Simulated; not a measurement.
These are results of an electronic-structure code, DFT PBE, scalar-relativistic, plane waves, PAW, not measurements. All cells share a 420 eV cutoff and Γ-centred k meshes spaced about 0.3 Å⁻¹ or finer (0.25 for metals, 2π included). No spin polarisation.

Relaxed structures of BiTe2O, with energies over the first row. Coordination counts Bi or Te atoms around O (for each partner element, those within 1.25 times its shortest distance or 1.15 times the sum of covalent radii, where it is the nearest in units of that sum or under 1.3).

```json
{"#": "1", "form": "Imm2", "sites": "Bi 2a; Te 2b, 2a; O 2a", "V (Å³/atom)": "27.1", "coordination": "O 3", "ΔE (meV/atom)": "0"}
{"#": "2", "form": "Immm", "sites": "Bi 2c; Te 4j; O 2b", "V (Å³/atom)": "27.6", "coordination": "O 2", "ΔE (meV/atom)": "17"}
{"#": "3", "form": "P3m1", "sites": "Bi 1a; Te 1a, 1b; O 1b", "V (Å³/atom)": "27.5", "coordination": "O 3", "ΔE (meV/atom)": "23"}
{"#": "4", "form": "P-42_1m", "sites": "Bi 2a; Te 4e; O 2c", "V (Å³/atom)": "27.2", "coordination": "O 2", "ΔE (meV/atom)": "70"}
```

A further structure, relaxed alike:

```
Bi Te O
1.0
     3.92799    0.00000    0.00000
     0.00000    7.72878    0.00000
     0.00000    0.00000    7.82705
Bi Te O
2 4 2
Cartesian
  1.9640 3.5800 3.3057
  1.9640 4.1488 7.2192
  0.0000 5.3872 5.2526
  0.0000 2.3416 1.3391
  1.9640 6.3270 1.9821
  1.9640 1.4018 5.8956
  0.0000 1.6526 5.1137
  0.0000 6.0762 1.2002
```

**Question.** Where does it fall in the ranking, and at what energy?

**Answer.** It is the lowest, 15 meV/atom below row 1, with space group Pmc2_1 (No. 26) and 29.7 Å³/atom. Counting Bi or Te atoms around O, this cell has O 2 and row 1 has O 3. Row 1 holds Te–Te chains (shortest 2.93 Å); in this cell the shortest Te–Te distance is 3.93 Å. Bi has 3 Te at 3.04–3.05 Å, 2 O at 3.29 Å, 3 Te at 3.30–3.38 Å, 2 O at 3.81 Å and 4 Bi at 3.93–3.95 Å; Te on its first site is surrounded by 2 Bi at 3.04 Å and 2 Bi at 3.30 Å; around Te on its second site lie 2 O at 2.13 Å, 1 Bi at 3.05 Å and 1 Bi at 3.38 Å; O has 2 Te at 2.13 Å, 2 Bi at 3.29 Å, 2 Te at 3.74–3.84 Å and 2 Bi at 3.81 Å.

For metals, differences of a few meV/atom aren't resolved. Weakly bound directions are ill-defined at this level, which has no dispersion term (Pmc2_1), and this can change margins and order among such cells. Spin–orbit coupling, which can matter for Bi and Te, is left out. In Imm2, Immm, P3m1 an odd number of electrons in the primitive cell allows no gap without spin; a larger cell or a magnetic state could open one. The further cell has imaginary phonons (to 177i cm⁻¹), so it is a saddle point at this level. Other cells relaxed within their symmetry can be saddle points. Some types were kept out of the candidates beforehand, so the set may lack a known form.

Wall times, where recorded: PBE cell relaxation (5 runs, 4 to 8 atoms), 53 s to 12 min each on 1 to 4 threads; PBE phonon run, 12 min on 3 threads. They ran on Intel Xeon Platinum 8488C (Sapphire Rapids). Launch command of the longest: `dft run input.yaml --threads 3 --pin off --max-ram 7680MiB --backend cpu --events-out ev --progress --plain --runs-dir out`. Each time covers all that its run computed. The hosts were shared with other jobs. The program was a development build.
